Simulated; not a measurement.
# Two states of Eu₂Mo₂C₃

```
C Mo Eu
1.0
    -0.04020    3.44571    0.06675
     5.95591   -1.79317   -0.07915
     2.17169   -0.13106   -5.45911
C Mo Eu
3 2 2
Direct
  0.79457 0.51146 0.71081
  0.24213 0.48173 0.25866
  0.99086 0.95671 0.99789
  0.10336 0.28650 0.69586
  0.86741 0.71312 0.34414
  0.39439 0.73838 0.83750
  0.63075 0.19940 0.17561
```

Single point with PBE, with U_eff = 3.67 eV on Eu f (all-electron-ortho-atomic projectors). Cutoff 420 eV, PAW datasets, 6×4×4 Γ-centred k mesh, cold filling (width 0.0516 eV).

State A: Eu6 up, Eu7 down (collinear spin). State B: Eu6 up, Eu7 up (collinear spin).

Q: Compare the two self-consistent states.

A: State B is lower by 3.4 meV an atom at zero smearing. So small a gap isn't resolved on this mesh where a state is a metal.

```json
{"state": "A", "free energy (meV/atom)": "3.4", "largest moment in a small sphere (μB)": "6.49", "net moment (μB/cell)": "0.20", "gap on mesh (eV)": "metal", "pressure (GPa)": "0.3", "largest force (eV/Å)": "4.41"}
{"state": "B", "free energy (meV/atom)": "0.0", "largest moment in a small sphere (μB)": "6.50", "net moment (μB/cell)": "13.94", "gap on mesh (eV)": "metal", "pressure (GPa)": "0.3", "largest force (eV/Å)": "4.35"}
```

Origin: a cell with some sites substituted, so it need not be a known compound. Caveats: the k mesh is coarse if the cell is a metal; atoms or cell far from equilibrium.

Cost: of two timed runs behind this (inputs of 7 atoms), the shorter needed 75 s of wall time and the longer 1.8 min, on 2 threads (processor not recorded). The program was a development build.
